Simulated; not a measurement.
# A plane-wave run on HfInNi₂

Input file of the program:

```yaml
crystal:
  lattice:
    - [6.333114, 0.0, 0.0]
    - [0.001176, 4.409007, 0.0]
    - [0.0, 0.0, 19.2576509]
  atoms:
    - { symbol: Hf, position: [0.756487, 0.251431, 0.44175856] }
    - { symbol: Hf, position: [0.260481, 0.753226, 0.55640227] }
    - { symbol: Ni, position: [0.502135, 0.750829, 0.44379312], spin: 2.0 }
    - { symbol: Ni, position: [0.003827, 0.256248, 0.55861699], spin: 2.0 }
    - { symbol: Ni, position: [0.005896, 0.752862, 0.44166355], spin: 2.0 }
    - { symbol: Ni, position: [0.495355, 0.261516, 0.55840457], spin: 2.0 }
    - { symbol: In, position: [0.250958, 0.251493, 0.44138302] }
    - { symbol: In, position: [0.762672, 0.757504, 0.55471815] }
kpoints:
  mp_grid: { grid: [3, 4, 1], shift: [0.0, 0.0, 0.0] }
magnetization:
  spin_polarized: true
scf:
  occupations: { method: fermi_dirac }
  lower_state_search: "off"
  max_iter: 200
hamiltonian:
  pseudopotentials: { kind: paw }
  xc: pbe
efield:
  axis: 3
  dipole_correction: true
basis:
  ecutwfc: 420
  fft_grid_basis: typed
output:
  forces: true
  stress: true
  eigenvalues: true
  populations: true
  elf: true
  write_potential: true
  volumetric_format: npy
  dos:
    e_range: [-12, 8]
    de: 0.05
    projected: { site_lists: { Hf: [Hf], In: [In], Ni: [Ni] } }
    method: { smearing: { sigma: 0.1, scheme: gaussian } }
  write_potential_components: true
checkpoint:
  read: saved_state
```

The saved state is an earlier solution for the same cell, perhaps on another mesh. The state carries no moments; the state need not be the lowest.

Output (shortened):

```
Pseudopotentials: kind: paw
Pseudopotential: Hf, paw, valence charge 26, recommended cutoff 420 eV (normal), Hf.paw
Pseudopotential: Ni, paw, valence charge 18, recommended cutoff 420 eV (normal), Ni.paw
Pseudopotential: In, paw, valence charge 13, recommended cutoff 420 eV (normal), In.paw
Functional definition: PBE
  exchange = pbe_x(kappa = kappa, mu = beta*pi^2/3)
  correlation = pbe_c(beta = beta)
Crystal: 8 atoms, lattice volume = 537.726 Å³
Basis set: ecut = 420 eV, 10543 PW (Γ), exchange–correlation on 90×60×270 points (8 copies of the dense FFT grid, shifted against one another)
Bands: 95, of which v1, the nominal top of the filled ones, is band 75 counted from 1 (74 counted from 0)
Symmetry: 1 space group operations
k-points: 7 of 12 (time reversal used)
Initial density: read from a saved state, or passed on in memory by an earlier SCF of this step, an earlier step, the calling program or the single point that the run made first
Starting moments: Σ|m| = 8 μB on 4 of 8 sites; this step starts from the density that it was given
Functional: x = pbe(κ = 0.804, μ = 0.2195), c = pbe(β = 0.0667)
SCF iter   1: F=—  Δρ=6.43e-3  dr2=3.75e-2  dr2_m=1.82e-1  M=-0.011 μB ∫|m|=0.069 μB  p=-0.012 e·Å  D=-4.12e-3 V/Å  ΔV_dip=0.08 eV  dr2_dipole=1.49e-4  V_vac-E_F(+/−)=4.10/4.01 eV
SCF iter   2: F=—  Δρ=4.26e-3  dr2=1.51e-2  dr2_m=7.92e-2  M=-0.001 μB ∫|m|=0.050 μB  p=-0.012 e·Å  D=-3.94e-3 V/Å  ΔV_dip=0.08 eV  dr2_dipole=2.57e-5  V_vac-E_F(+/−)=4.19/4.11 eV  κ⁻¹=1.0e0(r=1)
SCF iter   3: F=—  Δρ=2.92e-3  dr2=1.83e-3  dr2_m=3.89e-2  M=-0.001 μB ∫|m|=0.037 μB  p=-0.011 e·Å  D=-3.81e-3 V/Å  ΔV_dip=0.07 eV  dr2_dipole=9.78e-7  V_vac-E_F(+/−)=4.34/4.27 eV  defer=6  κ⁻¹=1.5e-1(r=2)
SCF iter   4: F=—  Δρ=2.05e-3  dr2=2.92e-3  dr2_m=1.92e-2  M=-0.004 μB ∫|m|=0.029 μB  p=-0.011 e·Å  D=-3.81e-3 V/Å  ΔV_dip=0.07 eV  dr2_dipole=1.94e-6  V_vac-E_F(+/−)=4.37/4.29 eV  defer=24  κ⁻¹=1.7e-2(r=3)
SCF iter   5: F=—  Δρ=1.49e-3  dr2=2.39e-3  dr2_m=9.45e-3  M=-0.005 μB ∫|m|=0.023 μB  p=-0.011 e·Å  D=-3.85e-3 V/Å  ΔV_dip=0.07 eV  dr2_dipole=1.87e-7  V_vac-E_F(+/−)=4.32/4.25 eV  defer=24  κ⁻¹=7.8e-4(r=4)
SCF iter   6: F=—  Δρ=1.09e-3  dr2=1.61e-3  dr2_m=4.66e-3  M=-0.005 μB ∫|m|=0.019 μB  p=-0.011 e·Å  D=-3.85e-3 V/Å  ΔV_dip=0.07 eV  dr2_dipole=1.29e-7  V_vac-E_F(+/−)=4.29/4.22 eV  defer=24  κ⁻¹=3.7e-4(r=5)
SCF iter   7: F=—  Δρ=7.36e-4  dr2=5.87e-4  dr2_m=2.30e-3  M=-0.004 μB ∫|m|=0.015 μB  p=-0.011 e·Å  D=-3.84e-3 V/Å  ΔV_dip=0.07 eV  dr2_dipole=2.55e-7  V_vac-E_F(+/−)=4.22/4.15 eV  defer=24  κ⁻¹=2.2e-4(r=6)
SCF iter   8: F=—  Δρ=5.02e-4  dr2=1.08e-3  dr2_m=1.13e-3  M=-0.004 μB ∫|m|=0.013 μB  p=-0.011 e·Å  D=-3.86e-3 V/Å  ΔV_dip=0.07 eV  dr2_dipole=1.95e-8  V_vac-E_F(+/−)=4.24/4.17 eV  defer=24
SCF iter   9: F=—  Δρ=2.13e-4  dr2=3.14e-4  dr2_m=2.06e-4  M=-0.003 μB ∫|m|=0.010 μB  p=-0.011 e·Å  D=-3.87e-3 V/Å  ΔV_dip=0.07 eV  dr2_dipole=9.85e-9  V_vac-E_F(+/−)=4.25/4.17 eV  defer=25
SCF iter  10: F=—  Δρ=6.35e-5  dr2=1.28e-4  dr2_m=1.15e-6  M=-0.003 μB ∫|m|=0.006 μB  p=-0.012 e·Å  D=-3.89e-3 V/Å  ΔV_dip=0.07 eV  dr2_dipole=1.26e-9  V_vac-E_F(+/−)=4.26/4.18 eV  defer=25
SCF iter  11: F=—  Δρ=3.31e-5  dr2=4.29e-5  dr2_m=2.81e-6  M=-0.002 μB ∫|m|=0.005 μB  p=-0.012 e·Å  D=-3.89e-3 V/Å  ΔV_dip=0.08 eV  dr2_dipole=6.51e-10  V_vac-E_F(+/−)=4.26/4.19 eV  defer=30
SCF iter  12: F=—  Δρ=1.64e-5  dr2=6.39e-6  dr2_m=1.08e-7  M=-0.001 μB ∫|m|=0.002 μB  p=-0.012 e·Å  D=-3.92e-3 V/Å  ΔV_dip=0.08 eV  dr2_dipole=2.72e-10  V_vac-E_F(+/−)=4.27/4.20 eV  defer=44
SCF iter  13: F=—  Δρ=1.46e-5  dr2=2.79e-6  dr2_m=4.83e-8  M=-0.001 μB ∫|m|=0.002 μB  p=-0.012 e·Å  D=-3.92e-3 V/Å  ΔV_dip=0.08 eV  dr2_dipole=1.70e-9  V_vac-E_F(+/−)=4.27/4.20 eV  defer=48
SCF iter  14: F=—  Δρ=6.65e-6  dr2=5.86e-7  dr2_m=2.89e-8  M=-0.001 μB ∫|m|=0.001 μB  p=-0.012 e·Å  D=-3.92e-3 V/Å  ΔV_dip=0.08 eV  dr2_dipole=4.55e-10  V_vac-E_F(+/−)=4.27/4.20 eV  defer=48
SCF iter  15: F=-65995.0217 eV  Δρ=2.58e-6  dr2=4.84e-8  dr2_m=1.52e-8  M=-0.001 μB ∫|m|=0.001 μB  p=-0.012 e·Å  D=-3.92e-3 V/Å  ΔV_dip=0.08 eV  dr2_dipole=1.22e-13  V_vac-E_F(+/−)=4.27/4.20 eV
SCF iter  16: F=-65995.0217 eV  Δρ=1.83e-6  dr2=3.39e-8  dr2_m=3.28e-9  M=-0.000 μB ∫|m|=0.001 μB  p=-0.012 e·Å  D=-3.92e-3 V/Å  ΔV_dip=0.08 eV  dr2_dipole=2.08e-11  V_vac-E_F(+/−)=4.27/4.20 eV
SCF iter  17: F=-65995.0217 eV  Δρ=1.21e-6  dr2=1.37e-8  dr2_m=1.50e-9  M=-0.000 μB ∫|m|=0.000 μB  p=-0.012 e·Å  D=-3.92e-3 V/Å  ΔV_dip=0.08 eV  dr2_dipole=4.07e-11  V_vac-E_F(+/−)=4.27/4.20 eV
SCF iter  18: F=-65995.0217 eV  Δρ=8.00e-7  dr2=5.35e-9  dr2_m=5.59e-10  M=-0.000 μB ∫|m|=0.000 μB  p=-0.012 e·Å  D=-3.92e-3 V/Å  ΔV_dip=0.08 eV  dr2_dipole=2.67e-12  V_vac-E_F(+/−)=4.27/4.20 eV
SCF iter  19: F=-65995.0217 eV  Δρ=2.98e-7  dr2=3.05e-10  dr2_m=2.70e-10  M=-0.000 μB ∫|m|=0.000 μB  p=-0.012 e·Å  D=-3.92e-3 V/Å  ΔV_dip=0.08 eV  dr2_dipole=2.81e-13  V_vac-E_F(+/−)=4.27/4.20 eV
SCF iter  20: F=-65995.0217 eV  Δρ=2.44e-7  dr2=7.77e-10  dr2_m=4.80e-11  M=-0.000 μB ∫|m|=0.000 μB  p=-0.012 e·Å  D=-3.92e-3 V/Å  ΔV_dip=0.08 eV  dr2_dipole=6.32e-14  V_vac-E_F(+/−)=4.27/4.20 eV
Magnetization: -0.0001 μB (75.0000 up, 75.0000 down)
Absolute magnetization: 0.0001 μB (∫|ρ↑−ρ↓|, with the PAW one-centre terms)
Spin contamination: 0.0000 ħ² per cell (⟨S²⟩ above its minimum at these occupations)
Per-site moments (μB) at R_I (Å): [(-8.428e-6, 1.1164), (-7.954e-6, 1.0845), (1.384e-6, 1.0949), (8.629e-7, 1.1050), (1.217e-6, 1.1002), (1.155e-6, 1.0845), (-2.851e-7, 1.1102), (-2.866e-7, 1.1002)]
Free energy (F): -65995.0217 eV
Harris-Foulkes:  -65995.0217 eV  (|F-HF|=2.62e-10)
Internal energy: -65994.7778 eV  (E = F + TS)
E sigma→0 (E₀):  -65994.8998 eV
Entropy (-TS):   -0.2440 eV (-30.498 meV/atom)
Fermi energy:    1.0354 eV
Dipole field:    D = -0.0039 V/Å  (p = -0.0116 e·Å, saw-weighted, corrected)
Work function:   Φ+ = 4.2727 eV   Φ− = 4.1973 eV
Levels:          The Fermi level and band energies are counted from a zero that moves with the ramp; work functions are not
--- Per-component energies (eV) ---
  E_band       = -3572.6885
  E_kinetic    = 2459.0409
  E_local      = -173741.5010  (includes V_loc(G=0)·N_el)
  E_nonlocal   = 803.3730
  E_hartree    = 83978.0828
  E_xc         = -1361.5731
  E_vxc        = -1156.8874  (∫ρ·V_xc dr)
  E_paw        = -28699.8976  (= ΣΔE_a)
  E_vpaw       = 107.1229  (= ΣTr[D̂ρ^β])
  E_aug_tail   = 0.0021  (compensation charges beyond the density's cutoff)
  E_efield     = 0.0000  (sawtooth field / dipole correction)
  E_vefield    = -0.0040  (∫n·V_field dr)
  E_ewald      = 50567.6951
  E_smearing   = -0.2440  (= −TS)
--- Forces (eV/Å), atoms counted from 1 ---
  atom   1  Hf    -0.1392     0.0732     0.8634
  atom   2  Hf    -0.1870     0.1074    -0.5881
  atom   3  Ni    -0.0041     0.0151     0.4337
  atom   4  Ni     0.1042    -0.0137    -0.7140
  atom   5  Ni     0.0668    -0.0286     0.4496
  atom   6  Ni     0.3057    -0.1235    -0.6833
  atom   7  In     0.1410     0.0192    -0.4457
  atom   8  In    -0.2874    -0.0491     0.6844
--- Stress (GPa, compression-positive) ---
       -2.6804      -0.0133      -0.0352
       -0.0133      -1.9122      -0.0529
       -0.0352      -0.0529      -0.8735
  P = ⅓ Tr σ = -1.8220 GPa (-18.220 kbar)
--- Löwdin populations: 8 sites ---
  site symbol       q [e]    m [muB]
     0     Hf     25.6401     0.0000
     1     Hf     25.6621     0.0000
     2     Ni     17.6182     0.0000
     3     Ni     17.6167     0.0000
     4     Ni     17.6189     0.0000
     5     Ni     17.6333     0.0000
     6     In     13.6716     0.0000
     7     In     13.6806     0.0000
  spilling = 0.0057 (of n_electrons = 150.0000)
```

Origin: a slab in vacuum, so it need not be a known compound. Caveats: the exchange-correlation potential is rough where the density is thin; the k mesh is coarse if the cell is a metal; stress is the mean over slab and vacuum.

The run behind this (8 atoms in its input) needed 3.7 min of wall time on one thread (processor not recorded). The program was a development build.
